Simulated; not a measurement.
**BaBr2 in the MoSi2-type structure**

Method: PBE, scalar-relativistic; no spin polarisation; PAW, 420 eV, Γ-centred 12×12×12 mesh, 0.05 eV Gaussian smearing. The datasets are the program's generated set soft_2.

```cif
data_structure
_symmetry_space_group_name_H-M 'P 1'
_symmetry_Int_Tables_number 1
_cell_length_a 6.2375
_cell_length_b 6.2375
_cell_length_c 6.2375
_cell_angle_alpha 139.914
_cell_angle_beta 139.914
_cell_angle_gamma 57.984
_cell_volume 99.74
loop_
_atom_site_label
_atom_site_type_symbol
_atom_site_fract_x
_atom_site_fract_y
_atom_site_fract_z
_atom_site_occupancy
Ba1 Ba 0.00000 0.00000 0.00000 1
Br1 Br 0.34672 0.34672 0.00000 1
Br2 Br 0.65328 0.65328 0.00000 1
```

The start was a prototype's sites filled with these elements. The Crystallography Open Database lists the compound in space group Pnma, so this is a trial structure.

At this volume the pressure is -0.01 GPa.

Path: Γ–X–P–N–Γ–M–S | S0–Γ | X–R | G–M, with Γ = (0.000, 0.000, 0.000), X = (0.000, 0.000, 0.500), P = (0.250, 0.250, 0.250), N = (0.000, 0.500, 0.000), M = (0.500, 0.500, -0.500), S = (0.288, 0.712, -0.288), S0 = (-0.288, 0.288, 0.288), R = (-0.077, 0.077, 0.500), G = (0.500, 0.500, -0.077) in reciprocal vectors of the calculation's cell.

**Question.** Is it a metal or an insulator, and if it has a gap, where are the band edges on this path?

**Answer.** An insulator with a gap of 2.45 eV on the path, the valence band topping between Γ and X and the conduction band bottoming at M; the smallest direct gap is 2.66 eV.

Bands as a text map, energy in eV from the Fermi level (dashes), each leg drawn with the same width:
```
  5.57 |** *  ****     *   **     *******  *         *   *********    **    *
  5.14 |*****************  ***** ****** *****       * * * ************  * ***
  4.71 |**  ***     **  ***********************  ***********         ********
  4.29 |  **         *******   ***    **  ***************              * ****
  3.86 |   ***    ***    * **** **      **    *  ****  **            ** **   
  3.43 |  ********        * ****  *    **      **    **     ********* **     
  3.00 | * *               *       *  *  ******* ****    *              *****
  2.57 |*                   *****   **            ******  **            *    
  2.14 |  *                      *             ***      *                *   
  1.71 | *                        *           *          *                *  
  1.29 |*                          ***********            **               **
  0.86 |                                                                     
  0.43 |                                                                     
  0.00 |---------------------------------------------------------------------
 -0.43 |                                                                     
 -0.86 |                                                                     
 -1.29 |******                  *******           **********                 
 -1.71 |      ******************      ************          *****************
 -2.14 |***********         **********  ****     *****  *******        *** **
 -2.57 | **************************      *****************  *****************
 -3.00 |******           **      ********    ***************           ***** 
 -3.43 |   ** ***      **      **        *****              ************  ***
 -3.86 |   * *********************     **     **      **    ********** ***   
 -4.29 |*** **                    *****         ******  ****                 
 -4.71 |                                                                     
 -5.14 |                                                                     
 -5.57 |                                                                     
 -6.00 |                                                                     
        Γ      X      P      N      Γ      M      SS       ΓX      RG       M
```

Formal charges Ba²⁺, Br⁻ balance and leave closed shells on every ion, so a band insulator is expected, and the gap is 2.45 eV.

Run time: 48 s on 2 threads of Arm Neoverse V2, on a shared host, peak memory 0.9 GiB.

Kohn–Sham gaps of semilocal functionals lie under measured ones, often by a third or more. These numbers lack spin–orbit coupling.
